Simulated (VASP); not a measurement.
# NiO (F-43m) in VASP: further runs

Runs on NiO. Level: LDA+U. Tasks: single point.

All numbers are computed with VASP 6.6.1; they aren't measurements. Logs are shortened: lines on timing, memory, paths and dates and some standing lists are left out, and cuts for length are marked.

### 1 The crystal as given

Symmetry: F-43m, No. 216, cubic system. The conventional cell has a = 4.567 Å, b = 4.567 Å, c = 4.567 Å, α = 90.00°, β = 90.00°, γ = 90.00°. Ni (site symmetry -43m) has 4 O at 1.98 Å as nearest neighbours. O (site symmetry -43m) is surrounded by 4 Ni at 1.98 Å.

Measurements of this composition are mostly on another form, of space group No. 225.

### 2 Single point, LDA+U, collinear spin, zero start

Contents of INCAR:

```
ALGO = Normal
EDIFF = 1E-6
ENCUT = 520
GGA = CA
ISIF = 2
ISMEAR = 0
ISPIN = 2
LASPH = T
LCHARG = F
LDAU = T
LDAUJ = 0 0
LDAUL = 2 -1
LDAUPRINT = 1
LDAUTYPE = 2
LDAUU = 6 0
LMAXMIX = 4
LORBIT = 11
LREAL = F
LWAVE = F
MAGMOM = 0 0
NELM = 100
PREC = Accurate
SIGMA = 0.05
```

Contents of KPOINTS:

```
k-points
0
Gamma
  7 7 7
```

Contents of POSCAR:

```
NiO
1.0
    0.0000000000      2.2835484600      2.2835484600
    2.2835484600      0.0000000000      2.2835484600
    2.2835484600      2.2835484600      0.0000000000
Ni O
1 1
Direct
    0.0000000000      0.0000000000      0.0000000000
    0.2500000000      0.2500000000      0.2500000000
```

Potentials or basis: VASP PAW LDA potentials, release 64 (Ni, O).

Run with:

```
$ cat potpaw_LDA.64/Ni/POTCAR potpaw_LDA.64/O/POTCAR > POTCAR
$ mpirun -np 1 vasp_std > vasp.out
```

OUTCAR:

```text
EDIFF = 1E-6
   ENCUT = 520
   GGA = CA
   ISIF = 2
   ISMEAR = 0
   ISPIN = 2
   LASPH = T
   LORBIT = 11
   LREAL = F
   NELM = 100
   PREC = Accurate

 ion  position               nearest neighbor table
   1  0.000  0.000  0.000-   2 1.98   2 1.98   2 1.98   2 1.98
   2  0.250  0.250  0.250-   1 1.98   1 1.98   1 1.98   1 1.98

  LATTYP: Found a face centered cubic cell.
 ALAT       =     4.5670969200

  Lattice vectors:

 A1 = (   0.0000000000,   2.2835484600,   2.2835484600)
 A2 = (   2.2835484600,   0.0000000000,   2.2835484600)
 A3 = (   2.2835484600,   2.2835484600,   0.0000000000)

Analysis of symmetry for initial positions (statically):
=====================================================================
 Subroutine PRICEL returns:
 Original cell was already a primitive cell.

 Routine SETGRP: Setting up the symmetry group for a
 face centered cubic supercell.

 Subroutine GETGRP returns: Found 24 space group operations
 (whereof 24 operations were pure point group operations)
 out of a pool of 48 trial point group operations.

The static configuration has the point symmetry T_d .

Analysis of symmetry for dynamics (positions and initial velocities):
=====================================================================
 Subroutine PRICEL returns:
 Original cell was already a primitive cell.

 Routine SETGRP: Setting up the symmetry group for a
 face centered cubic supercell.

 Subroutine GETGRP returns: Found 24 space group operations
 (whereof 24 operations were pure point group operations)
 out of a pool of 48 trial point group operations.

The dynamic configuration has the point symmetry T_d .

Analysis of structural, dynamic, and magnetic symmetry:
=====================================================================
 Subroutine PRICEL returns:
 Original cell was already a primitive cell.

 Routine SETGRP: Setting up the symmetry group for a
 face centered cubic supercell.

 Subroutine GETGRP returns: Found 24 space group operations
 (whereof 24 operations were pure point group operations)
 out of a pool of 48 trial point group operations.

The overall configuration has the point symmetry T_d .

 Subroutine INISYM returns: Found 24 space group operations
 (whereof 24 operations are pure point group operations),
 and found     1 'primitive' translations

----------------------------------------------------------------------------------------
[... 173 lines left out ...]

  energy without entropy =       -9.26454228  energy(sigma->0) =       -9.26747874

 E-fermi :   3.6338     XC(G=0): -11.3969

 val. band max:        3.6312184006   @ k =  -0.4286   0.2857   0.1429
 cond. band min:       3.6460609129   @ k =  -0.2857   0.1429   0.0000
 fundamental gap:      0.0148425123
 Fermi energy:         3.6337577569

 spin component 1

 k-point     1 :       0.0000    0.0000    0.0000
  band No.  band energies     occupation
      1     -14.9116      1.00000
      2      -1.3336      1.00000
      3      -1.3336      1.00000
      4      -1.3336      1.00000
      5       1.1881      1.00000
      6       1.1881      1.00000
      7       4.7613      0.00000
      8       4.7613      0.00000
      9       4.7613      0.00000
     10       4.9990      0.00000
     11      18.5081      0.00000
     12      18.5081      0.00000
[... 271 lines left out ...]
 k-point    20 :      -0.2857    0.4286    0.1429
  band No.  band energies     occupation
      1     -14.2165      1.00000
      2      -1.9122      1.00000
      3      -1.1873      1.00000
      4      -0.6127      1.00000
      5       1.4574      1.00000
      6       1.5119      1.00000
      7       2.1017      1.00000
      8       2.7092      1.00000
      9       3.3210      1.00000
     10      11.4076      0.00000
     11      13.5873      0.00000
     12      14.1714      0.00000
 Fermi energy:         3.6337577569

 spin component 2

 k-point     1 :       0.0000    0.0000    0.0000
  band No.  band energies     occupation
      1     -14.9116      1.00000
      2      -1.3336      1.00000
      3      -1.3336      1.00000
      4      -1.3336      1.00000
      5       1.1881      1.00000
      6       1.1881      1.00000
      7       4.7613      0.00000
      8       4.7613      0.00000
      9       4.7613      0.00000
     10       4.9990      0.00000
     11      18.5081      0.00000
     12      18.5081      0.00000
[... 271 lines left out ...]
 k-point    20 :      -0.2857    0.4286    0.1429
  band No.  band energies     occupation
      1     -14.2165      1.00000
      2      -1.9122      1.00000
      3      -1.1873      1.00000
      4      -0.6127      1.00000
      5       1.4574      1.00000
      6       1.5119      1.00000
      7       2.1017      1.00000
      8       2.7092      1.00000
      9       3.3210      1.00000
     10      11.4076      0.00000
     11      13.5873      0.00000
     12      14.1714      0.00000

------------------------ aborting loop because EDIFF is reached ----------------------------------------

  FORCE on cell =-STRESS in cart. coord.  units (eV):
  Direction    XX          YY          ZZ          XY          YZ          ZX
  --------------------------------------------------------------------------------------
  -------------------------------------------------------------------------------------
  Total       -4.5181506     -4.5181506     -4.5181506      0.0000000      0.0000000     -0.0000000
  in kB     -303.9559078   -303.9559078   -303.9559078      0.0000000      0.0000000     -0.0000000
  external PRESSURE =    -303.9559078 kB  Pullay stress =       0.0000000 kB

 VOLUME and BASIS-vectors are now :
 -----------------------------------------------------------------------------
  energy-cutoff  :      520.00
  volume of cell :       23.82
      direct lattice vectors                 reciprocal lattice vectors
     0.000000000  2.283548460  2.283548460    -0.218957473  0.218957473  0.218957473
     2.283548460  0.000000000  2.283548460     0.218957473 -0.218957473  0.218957473
     2.283548460  2.283548460  0.000000000     0.218957473  0.218957473 -0.218957473

 POSITION                                       TOTAL-FORCE (eV/Angst)
 -----------------------------------------------------------------------------------
      0.00000      0.00000      0.00000         0.000000      0.000000      0.000000
      1.14177      1.14177      1.14177        -0.000000     -0.000000     -0.000000
 -----------------------------------------------------------------------------------
    total drift:                               -0.000001     -0.000001     -0.000001

  FREE ENERGIE OF THE ION-ELECTRON SYSTEM (eV)
  ---------------------------------------------------
  free  energy   TOTEN  =        -9.2704151992 eV

  energy  without entropy=       -9.2645422797  energy(sigma->0) =       -9.26747874

 total charge

# of ion       s       p       d       tot
------------------------------------------
    1        0.334   0.397   8.523   9.254
    2        1.555   3.289   0.000   4.843
--------------------------------------------------
tot          1.888   3.685   8.523  14.097

 magnetization (x)

# of ion       s       p       d       tot
------------------------------------------
    1        0.000   0.000   0.000   0.000
    2        0.000  -0.000   0.000  -0.000
--------------------------------------------------
tot          0.000  -0.000   0.000   0.000
```

OSZICAR:

```text
N       E                     dE             d eps       ncg     rms          rms(c)
DAV:   1     0.938862664842E+02    0.93886E+02   -0.80245E+03   960   0.161E+03
DAV:   2    -0.300665991623E+01   -0.96893E+02   -0.86928E+02  1008   0.291E+02
DAV:   3    -0.104765115947E+02   -0.74699E+01   -0.72249E+01  1096   0.960E+01
DAV:   4    -0.105686386306E+02   -0.92127E-01   -0.91933E-01  1068   0.112E+01
DAV:   5    -0.105701673745E+02   -0.15287E-02   -0.15287E-02  1080   0.146E+00    0.127E+01
DAV:   6    -0.108202237190E+02   -0.25006E+00   -0.17250E+01  1104   0.857E+01    0.141E+01
DAV:   7    -0.923686712813E+01    0.15834E+01   -0.81326E+00  1000   0.758E+01    0.481E+00
DAV:   8    -0.926098406779E+01   -0.24117E-01   -0.60048E-01  1208   0.125E+01    0.199E+00
DAV:   9    -0.926940126938E+01   -0.84172E-02   -0.37122E-02  1372   0.314E+00    0.305E-01
DAV:  10    -0.927040315312E+01   -0.10019E-02   -0.82056E-03   984   0.188E+00    0.472E-01
DAV:  11    -0.926976496941E+01    0.63818E-03   -0.45561E-04  1248   0.293E-01    0.260E-01
DAV:  12    -0.927041789274E+01   -0.65292E-03   -0.85472E-04  1184   0.906E-01    0.590E-02
DAV:  13    -0.927041175486E+01    0.61379E-05   -0.13272E-04  1164   0.155E-01    0.203E-02
DAV:  14    -0.927041446753E+01   -0.27127E-05   -0.16947E-05  1052   0.472E-02    0.110E-02
DAV:  15    -0.927041566992E+01   -0.12024E-05   -0.32707E-06   860   0.430E-02    0.709E-03
DAV:  16    -0.927041519915E+01    0.47076E-06   -0.12719E-06   480   0.214E-02
   1 F= -.92704152E+01 E0= -.92674787E+01  d E =-.587292E-02  mag=     0.0000
```

stdout:

```text
POSCAR found type information on POSCAR NiO
 POSCAR found :  2 types and       2 ions
 scaLAPACK will be used
 LDA part: xc-table for (Slater(with rela. corr.)+CA(PZ))
 , standard interpolation
 POSCAR, INCAR and KPOINTS ok, starting setup
 FFT: planning ... GRIDC
 FFT: planning ... GRID_SOFT
 FFT: planning ... GRID
 WAVECAR not read
 entering main loop
```

Run time: 4.8 s. Hardware: 1 thread of Intel Xeon 6975P-C (Granite Rapids), shared host; peak memory 0.13 GiB.

What came out:

```
Free energy                                           : -9.2704 eV
Pressure                                              : -30.4 GPa
Band gap on the k mesh                                : none (metal or under the smearing width)
Net moment                                            : 0.00 μB per cell
Valence electrons inside the program's atomic spheres : Ni 9.25; O 4.84
```

Levels at points of the mesh, in eV from the Fermi level:
Spin up:
```csv
k point,band 3,band 4,band 5,band 6,band 7,band 8,band 9,band 10,band 11,band 12
"(0.00, 0.00, 0.00)",-4.97,-4.97,-2.45,-2.45,1.13,1.13,1.13,1.37,14.87,14.87
```
Spin down:
```tsv
k point	band 4	band 5	band 6	band 7	band 8	band 9	band 10	band 11
(0.00, 0.00, 0.00)	-4.97	-2.45	-2.45	1.13	1.13	1.13	1.37	14.87
```

Eigenvalues of the final occupation matrices:
```csv
site,spin,trace,eigenvalues
site 1 d,1,4.28,0.79 0.79 0.79 0.95 0.95
site 1 d,2,4.28,0.79 0.79 0.79 0.95 0.95
```

Caveat: the pressure on the cell as given is tens of GPa.

### 3 Single point, LDA+U, collinear spin, random start

Contents of INCAR:

```
SYSTEM = NiO
ALGO     = Normal         ! electronic algorithm
EDIFF    = 1E-6           ! SCF threshold, eV
ENCUT    = 520            ! plane-wave cutoff, eV
ISIF     = 2              ! what is computed and relaxed
ISMEAR   = 0              ! smearing method
ISPIN    = 2              ! spin polarisation
LASPH    = .TRUE.         ! aspherical terms in the spheres
LCHARG   = .FALSE.        ! write CHGCAR
LDAU     = .TRUE.         ! DFT+U
LDAUJ    = 0 0          
LDAUL    = 2 -1           ! shell
LDAUPRINT= 1            
LDAUTYPE = 2            
LDAUU    = 6 0            ! U, eV
LMAXMIX  = 4              ! l up to which the mixer works
LORBIT   = 11             ! projections on sites
LREAL    = .FALSE.        ! projectors in reciprocal space
LWAVE    = .FALSE.        ! write WAVECAR
MAGMOM   = 0.04 0         ! initial moments
NBANDS   = 19             ! bands
NELM     = 120            ! most SCF steps
PREC     = Accurate       ! precision mode
SIGMA    = 0.05           ! smearing width, eV
```

Contents of KPOINTS:

```
k-points
0
G
  7 7 7
  0 0 0
```

POSCAR is that of step 2.

Potentials or basis: VASP PAW LDA potentials, release 64 (Ni, O).

Run with:

```
$ cat potpaw_LDA.64/Ni/POTCAR potpaw_LDA.64/O/POTCAR > POTCAR
$ mpirun -np 1 vasp_std > vasp.out
```

OUTCAR:

```text
SYSTEM = NiO
   EDIFF = 1E-6
   ENCUT = 520
   ISIF = 2
   ISMEAR = 0
   ISPIN = 2
   LASPH = .TRUE.
   LORBIT = 11
   LREAL = .FALSE.
   NELM = 120
   PREC = Accurate

 ion  position               nearest neighbor table
   1  0.000  0.000  0.000-   2 1.98   2 1.98   2 1.98   2 1.98
   2  0.250  0.250  0.250-   1 1.98   1 1.98   1 1.98   1 1.98

  LATTYP: Found a face centered cubic cell.
 ALAT       =     4.5670969200

  Lattice vectors:

 A1 = (   0.0000000000,   2.2835484600,   2.2835484600)
 A2 = (   2.2835484600,   0.0000000000,   2.2835484600)
 A3 = (   2.2835484600,   2.2835484600,   0.0000000000)

Analysis of symmetry for initial positions (statically):
=====================================================================
 Subroutine PRICEL returns:
 Original cell was already a primitive cell.

 Routine SETGRP: Setting up the symmetry group for a
 face centered cubic supercell.

 Subroutine GETGRP returns: Found 24 space group operations
 (whereof 24 operations were pure point group operations)
 out of a pool of 48 trial point group operations.

The static configuration has the point symmetry T_d .

Analysis of symmetry for dynamics (positions and initial velocities):
=====================================================================
 Subroutine PRICEL returns:
 Original cell was already a primitive cell.

 Routine SETGRP: Setting up the symmetry group for a
 face centered cubic supercell.

 Subroutine GETGRP returns: Found 24 space group operations
 (whereof 24 operations were pure point group operations)
 out of a pool of 48 trial point group operations.

The dynamic configuration has the point symmetry T_d .

Analysis of structural, dynamic, and magnetic symmetry:
=====================================================================
 Subroutine PRICEL returns:
 Original cell was already a primitive cell.

 Routine SETGRP: Setting up the symmetry group for a
 face centered cubic supercell.

 Subroutine GETGRP returns: Found 24 space group operations
[... 182 lines left out ...]
  free energy    TOTEN  =        -9.27041529 eV

  energy without entropy =       -9.26454291  energy(sigma->0) =       -9.26747910

 E-fermi :   3.6337     XC(G=0): -11.3969

 val. band max:        3.6312576206   @ k =  -0.4286   0.2857   0.1429
 cond. band min:       3.6458181580   @ k =  -0.2857   0.1429   0.0000
 fundamental gap:      0.0145605374
 Fermi energy:         3.6336583744

 spin component 1

 k-point     1 :       0.0000    0.0000    0.0000
  band No.  band energies     occupation
      1     -14.9112      1.00000
      2      -1.3335      1.00000
      3      -1.3335      1.00000
      4      -1.3335      1.00000
      5       1.1876      1.00000
      6       1.1876      1.00000
[... 416 lines left out ...]
      5       1.4569      1.00000
      6       1.5114      1.00000
[... 11 lines left out ...]
     18      31.8452      0.00000
     19      32.8957      0.00000
 Fermi energy:         3.6336583744

 spin component 2

 k-point     1 :       0.0000    0.0000    0.0000
  band No.  band energies     occupation
      1     -14.9112      1.00000
      2      -1.3333      1.00000
      3      -1.3333      1.00000
      4      -1.3333      1.00000
      5       1.1876      1.00000
      6       1.1876      1.00000
[... 417 lines left out ...]
      6       1.5116      1.00000
[... 11 lines left out ...]
     18      31.8453      0.00000
     19      32.8957      0.00000

------------------------ aborting loop because EDIFF is reached ----------------------------------------

  FORCE on cell =-STRESS in cart. coord.  units (eV):
  Direction    XX          YY          ZZ          XY          YZ          ZX
  --------------------------------------------------------------------------------------
  -------------------------------------------------------------------------------------
  Total       -4.5162508     -4.5162508     -4.5162508      0.0000000      0.0000000     -0.0000000
  in kB     -303.8281041   -303.8281041   -303.8281041      0.0000000      0.0000000     -0.0000000
  external PRESSURE =    -303.8281041 kB  Pullay stress =       0.0000000 kB

 VOLUME and BASIS-vectors are now :
 -----------------------------------------------------------------------------
  energy-cutoff  :      520.00
  volume of cell :       23.82
      direct lattice vectors                 reciprocal lattice vectors
     0.000000000  2.283548460  2.283548460    -0.218957473  0.218957473  0.218957473
     2.283548460  0.000000000  2.283548460     0.218957473 -0.218957473  0.218957473
     2.283548460  2.283548460  0.000000000     0.218957473  0.218957473 -0.218957473

 POSITION                                       TOTAL-FORCE (eV/Angst)
 -----------------------------------------------------------------------------------
      0.00000      0.00000      0.00000        -0.000000     -0.000000     -0.000000
      1.14177      1.14177      1.14177         0.000000      0.000000      0.000000
 -----------------------------------------------------------------------------------
    total drift:                               -0.000001     -0.000001     -0.000001

  FREE ENERGIE OF THE ION-ELECTRON SYSTEM (eV)
  ---------------------------------------------------
  free  energy   TOTEN  =        -9.2704152932 eV

  energy  without entropy=       -9.2645429094  energy(sigma->0) =       -9.26747910

 total charge

# of ion       s       p       d       tot
------------------------------------------
    1        0.334   0.397   8.524   9.254
    2        1.555   3.288   0.000   4.843
--------------------------------------------------
tot          1.888   3.685   8.524  14.097

 magnetization (x)

# of ion       s       p       d       tot
------------------------------------------
    1        0.000   0.000   0.001   0.001
    2        0.000   0.000   0.000   0.000
--------------------------------------------------
tot          0.000   0.000   0.001   0.001
```

stdout:

```text
POSCAR found type information on POSCAR NiO
 POSCAR found :  2 types and       2 ions
 scaLAPACK will be used
 LDA part: xc-table for (Slater(with rela. corr.)+CA(PZ))
 , standard interpolation
 POSCAR, INCAR and KPOINTS ok, starting setup
 FFT: planning ... GRIDC
 FFT: planning ... GRID_SOFT
 FFT: planning ... GRID
 WAVECAR not read
 entering main loop
```

Run time: 8.5 s. Hardware: 1 thread of Intel Xeon 6975P-C (Granite Rapids), shared host; peak memory 0.14 GiB.

What came out:

```yaml
Free_energy: -9.2704 eV
Pressure: -30.4 GPa
Band_gap_on_the_k_mesh: none (metal or under the smearing width)
Net_moment: 0.00 μB per cell
Valence_electrons_inside_the_program's_atomic_spheres: Ni 9.25; O 4.84
```

Levels at points of the mesh, in eV from the Fermi level:
Spin up:
```csv
k point,band 3,band 4,band 5,band 6,band 7,band 8,band 9,band 10,band 11,band 12
"(0.00, 0.00, 0.00)",-4.97,-4.97,-2.45,-2.45,1.13,1.13,1.13,1.37,14.87,14.87
```
Spin down:
| k point | band 3 | band 4 | band 5 | band 6 | band 7 | band 8 | band 9 | band 10 | band 11 | band 12 |
| --- | --- | --- | --- | --- | --- | --- | --- | --- | --- | --- |
| (0.00, 0.00, 0.00) | -4.97 | -4.97 | -2.45 | -2.45 | 1.13 | 1.13 | 1.13 | 1.37 | 14.87 | 14.87 |

Eigenvalues of the final occupation matrices:
| site | spin | trace | eigenvalues |
| --- | --- | --- | --- |
| site 1 d | 1 | 4.28 | 0.79 0.79 0.79 0.95 0.95 |
| site 1 d | 2 | 4.28 | 0.79 0.79 0.79 0.95 0.95 |

Caveat: the pressure on the cell as given is tens of GPa.
